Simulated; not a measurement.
Suppose Si2As3 takes space group R-3m (No. 166), with Si on 6c; As on 6c and 3a. The guess for Si2As3 was proposed by analogy with related compounds.

All numbers below come from DFT PBE, scalar-relativistic, plane waves, PAW. Cutoff 420 eV, Γ-centred mesh, Gaussian smearing, no spin polarisation.

Formation energies are uncorrected and refer to the elements' standard structures at the same level.

Question: Predict the relaxed structure.

Answer:

Space group R-3m:H (No. 166). a = 3.697 Å, b = 3.697 Å, c = 23.678 Å, α = 90.00°, β = 90.00°, γ = 120.00°
```tsv
atom	site	symmetry	x	y	z
Si	6c	3m	0.6667	0.3333	0.7348
As	6c	3m	0.0000	0.0000	0.7884
As	3a	-3m	0.0000	0.0000	0.0000
```

It has the tetradymite type. Si is surrounded by 3 As at 2.48 Å and 3 As at 2.68 Å; As on a site of symmetry 3m has 3 Si at 2.48 Å; around As on a site of symmetry -3m lie 6 Si at 2.68 Å. Another local minimum with the same sites may exist.

Question: And its energy and gap?

Answer: The formation energy is +0.14 eV/atom and the gap on the 12×12×12 mesh of the 5-atom cell is 0 eV (a metal). It can't be a ground state, since the elements alone are lower.

The last run used Gaussian smearing of 0.10 eV. An odd number of electrons in the primitive cell allows no gap without spin; a larger cell or a magnetic state could open one. The cell is a metal run without spin; a magnetic state may lie lower. The reference form of As is held partly by dispersion forces, which this level lacks. Symmetry constrained the relaxation, so the result can be a saddle point. Another cell of the same search, in P-3m1, lies 202 meV/atom lower, so this cell isn't the stable form at this level.

Run times: 3 of the runs behind this (PBE cell relaxation; inputs of 5 to 10 atoms) took 39 s to 6.4 min of wall time each, on one thread of Intel Xeon at 2.5 GHz (Skylake/Cascade Lake). Launch command: `dft run input.yaml --threads 1 --pin off --max-ram 2560MiB --backend cpu --events-out ev --progress --plain --runs-dir out`. The hosts were shared with other jobs. The program was a development build.
